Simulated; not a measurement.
## H started midway between two neighbours in corundum Al2O3, 121 atoms, charge 0

All numbers come from an electronic-structure code (PAW, plane waves, no spin–orbit coupling) at the single k point (¼, ¼, ¼) without its symmetry partners. The atoms were relaxed with PBEsol in a fixed cell; other functionals are single points on those atoms unless said otherwise. The valence top and gap of the host come from its small cell on a dense mesh, with the band extrema sought between the mesh points, lined up by the mean potential, PBEsol gap 6.03 eV, HSE06 (atoms relaxed with HSE06) gap 7.99 eV.

Relaxed structure:

```
Al O H
1.0
     9.54786    0.00000    0.00000
    -4.77393    8.26869    0.00000
     0.00000    0.00000   13.01358
Al O H
48 72 1
Direct
  0.33326 0.16731 0.18632
  0.33309 0.66714 0.18629
  0.83314 0.16725 0.18598
  0.83311 0.66734 0.18629
  0.16647 0.33396 0.01964
  0.16648 0.83393 0.01972
  0.66644 0.33388 0.01966
  0.66652 0.83394 0.01963
  0.16570 0.33390 0.31479
  0.16648 0.83395 0.31544
  0.66648 0.33321 0.31478
  0.66719 0.83465 0.31482
  0.16477 0.33331 0.51940
  0.16646 0.83393 0.51964
  0.66705 0.33278 0.51936
  0.66762 0.83565 0.51937
  0.00002 0.00082 0.35284
  0.99957 0.50053 0.35283
  0.49986 0.00035 0.35284
  0.49979 0.50058 0.35316
  0.99989 0.00062 0.14866
  0.99977 0.50068 0.14865
  0.49971 0.00051 0.14865
  0.49982 0.50062 0.14886
  0.99956 0.00033 0.64895
  0.00011 0.50066 0.64899
  0.49974 0.00082 0.64895
  0.49982 0.50060 0.64868
  0.99973 0.00061 0.85317
  0.99980 0.50053 0.85322
  0.49991 0.00072 0.85319
  0.49985 0.50062 0.85299
  0.33237 0.16650 0.68701
  0.33314 0.66800 0.68702
  0.83312 0.16728 0.68641
  0.83387 0.66722 0.68701
  0.33201 0.16559 0.48239
  0.33257 0.66838 0.48243
  0.83311 0.16725 0.48217
  0.83477 0.66775 0.48245
  0.33310 0.16730 0.98222
  0.33316 0.66732 0.98221
  0.83315 0.16727 0.98210
  0.83312 0.66728 0.98221
  0.16652 0.33391 0.81553
  0.16648 0.83398 0.81583
  0.66652 0.33407 0.81556
  0.66635 0.83390 0.81553
  0.15297 0.00082 0.25095
  0.15193 0.50049 0.25032
  0.65284 0.00063 0.25068
  0.65263 0.50043 0.25093
  0.33305 0.01433 0.08420
  0.33313 0.51435 0.08427
  0.83321 0.01442 0.08412
  0.83303 0.51434 0.08425
  0.99977 0.15359 0.25063
  0.99960 0.65357 0.25091
  0.49993 0.15282 0.25027
  0.50003 0.65362 0.25089
  0.34681 0.34776 0.25094
  0.34682 0.84737 0.25093
  0.84680 0.34753 0.25066
  0.84754 0.84844 0.25032
  0.18031 0.16734 0.08422
  0.18025 0.66733 0.08415
  0.68020 0.16716 0.08409
  0.68023 0.66726 0.08422
  0.17952 0.01322 0.58440
  0.18066 0.51460 0.58427
  0.68020 0.01491 0.58427
  0.68466 0.51334 0.58648
  0.16662 0.18146 0.41757
  0.16587 0.68105 0.41757
  0.66691 0.18037 0.41743
  0.67188 0.68547 0.41536
  0.01242 0.33342 0.41740
  0.01414 0.83444 0.41753
  0.51262 0.32861 0.41539
  0.51387 0.83374 0.41756
  0.01353 0.18105 0.91765
  0.01360 0.68101 0.91775
  0.51352 0.18108 0.91763
  0.51353 0.68100 0.91757
  0.00003 0.34767 0.75092
  0.99980 0.84761 0.75118
  0.49961 0.34763 0.75093
  0.49965 0.84836 0.75157
  0.48608 0.32022 0.08425
  0.48608 0.82014 0.08422
  0.98599 0.32022 0.08408
  0.98611 0.82018 0.08417
  0.48575 0.16744 0.58430
  0.48705 0.67274 0.58653
  0.98539 0.16669 0.58430
  0.98715 0.66769 0.58441
  0.32769 0.31567 0.58649
  0.33267 0.82081 0.58439
  0.83374 0.32016 0.58424
  0.83296 0.81970 0.58424
  0.31492 0.48781 0.41533
  0.31938 0.98627 0.41753
  0.81898 0.48656 0.41755
  0.82003 0.98796 0.41742
  0.31941 0.33398 0.91759
  0.31940 0.83403 0.91773
  0.81934 0.33389 0.91768
  0.81931 0.83390 0.91760
  0.34679 0.00062 0.75117
  0.34702 0.50081 0.75089
  0.84660 0.00039 0.75089
  0.84771 0.50072 0.75153
  0.15206 0.15276 0.75152
  0.15287 0.65368 0.75119
  0.65275 0.15382 0.75090
  0.65285 0.65346 0.75090
  0.16657 0.48688 0.91757
  0.16643 0.98681 0.91770
  0.66648 0.48685 0.91757
  0.66655 0.98688 0.91761
  0.49952 0.50094 0.50104
```

Chemical potentials μ are those of reference phases of the elements at zero temperature by the same functional (the usual solids, diamond for C, grey Sn, and the molecules H2, N2, O2, F2, Cl2, Br2 and S8).

| functional | E(defect) − E(host) − Σ nμ + q·E_VBM (eV) | monopole (eV) | alignment (eV) | formation energy at E_F = VBM (eV) | moment (μB) | wall time, shared host |
| --- | --- | --- | --- | --- | --- | --- |
| PBEsol | 3.40 | 0.00 | 0.00 | 3.40 | 1.0 | 27 s on NVIDIA GB300 (relaxation) |
| HSE06 (atoms relaxed with HSE06) | 3.72 | 0.00 | 0.00 | 3.72 | 1.0 | 100 s on NVIDIA GB300 (relaxation) |

HSE06 (atoms relaxed with HSE06) one-electron levels near the gap (the ten most localised at most), from the host's valence top:

```
level (eV)  spin  filling  atoms sharing it  element of the atom with most weight
     -0.26    up     1.00              72.3                                spread
     -0.24    up     1.00              63.8                                spread
     -0.23  down     1.00              71.8                                spread
     -0.23    up     1.00              73.0                                spread
     -0.17    up     1.00              72.3                                spread
     -0.16  down     1.00              74.6                                spread
     -0.16  down     1.00              74.6                                spread
     -0.15    up     1.00              73.4                                spread
      2.66    up     1.00               3.9                                     H
      6.77  down     0.00               3.2                                     H
```

All elements are taken at their own reference at once; growth conditions shift these energies, within the limits that competing phases set.

One k point and a cell of this size can leave errors of several tenths of an eV in such numbers.
